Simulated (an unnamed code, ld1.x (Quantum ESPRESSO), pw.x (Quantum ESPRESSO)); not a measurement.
**From atom to crystal: PAW potential for neodymium (Nd)**

| Property | Result |
| --- | --- |
| Element | Nd (Z = 60) |
| Generator | ld1.x (Quantum ESPRESSO) 7.5 |
| Type | PAW |
| Functional | PBE |
| Relativity | scalar-relativistic |
| Frozen core | [Kr] 4d10 |
| Valence charge | 14 |
| Reference configuration | 4f4 5s2 5p6 5d0 6s2 6p0 |
| Partial waves | 5s (bound): rcut 1.90, rcutus 2.30 bohr; 6s (bound): rcut 1.90, rcutus 2.30 bohr; 5p (bound): rcut 2.25, rcutus 2.55 bohr; 6p (bound, empty): rcut 2.25, rcutus 2.55 bohr; 5d (bound, empty): rcut 2.95, rcutus 3.55 bohr; 5d channel at 0.25 Ry: rcut 2.95, rcutus 3.55 bohr; 4f (bound): rcut 1.05, rcutus 1.45 bohr; 4f channel at 3.9 Ry: rcut 1.05, rcutus 1.45 bohr |
| Local potential | all-electron potential smoothed inside 1.10 bohr (lloc = -1) |
| Core correction | Bessel-smoothed model core inside 0.95 bohr |
| Augmentation charge | PSQ, inside the norm-conserving radii |

Crystal test: bcc Nd in pw.x 7.5, no spin, 13³ k-points, Fermi–Dirac smearing 0.01 Ry, cutoffs 120/900 Ry. The lattice is a test structure that the element need not adopt, and mesh and smearing are coarse. Spin polarisation and strong correlation are left out, which matters for this element.

pw.x input:

```
&control
  calculation='scf', prefix='x', pseudo_dir='./', outdir='./tmp', tstress=.true., disk_io='none'
/
&system
  ibrav=0, nat=1, ntyp=1, ecutwfc=120, ecutrho=900, nbnd=15,
  occupations='smearing', smearing='fd', degauss=0.01
/
&electrons
  conv_thr=1e-09, mixing_beta=0.4, electron_maxstep=70
/
ATOMIC_SPECIES
Nd 1.0 Nd.UPF
CELL_PARAMETERS angstrom
  -1.81264248 1.81264248 1.81264248
  1.81264248 -1.81264248 1.81264248
  1.81264248 1.81264248 -1.81264248
ATOMIC_POSITIONS crystal
Nd 0.0000 0.0000 0.0000
K_POINTS automatic
13 13 13 0 0 0
```

```bash
pw.x < Nd.scf.in > Nd.scf.out
```

Q: How does the run end?

A: Failed (cdiaghg: S matrix not positive definite). The atomic test gives a lowest overlap eigenvalue of -0.26 in the p channel. The largest radius (3.55 bohr) exceeds half the bond length (2.97 bohr), so the spheres overlap, which is one possible source of error among others. Note: ghost states, extra bound levels that the all-electron valence spectrum of the same l lacks: s at -94.8 eV, d at -26.7 eV (p not tested). A true bound ghost makes a file unfit for plane-wave use. Its overlap operator is not positive definite. Atomic configuration tests: test run stopped at test 3 of 7 (negative rho). The log shows:

```
Message from routine setup:
     using ibrav=0 with symmetry is DISCOURAGED, use correct ibrav instead
     lattice parameter (alat)  =       5.9330  a.u.
     unit-cell volume          =     160.7656 (a.u.)^3
     number of electrons       =        14.00
     number of Kohn-Sham states=           15
     kinetic-energy cutoff     =     120.0000  Ry
     charge density cutoff     =     900.0000  Ry
     scf convergence threshold =      1.0E-09
     Exchange-correlation= SLA  PW   PBX  PBC
     number of k points=    84  Fermi-Dirac smearing, width (Ry)=  0.0100
     iteration #  1     ecut=   120.00 Ry     beta= 0.40
     negative rho (up, down):  2.090E+02 0.000E+00
     total energy              =    -893.38700846 Ry
     estimated scf accuracy    <  262847.82465214 Ry
     iteration #  2     ecut=   120.00 Ry     beta= 0.40
     Error in routine cdiaghg (58):
     S matrix not positive definite
```
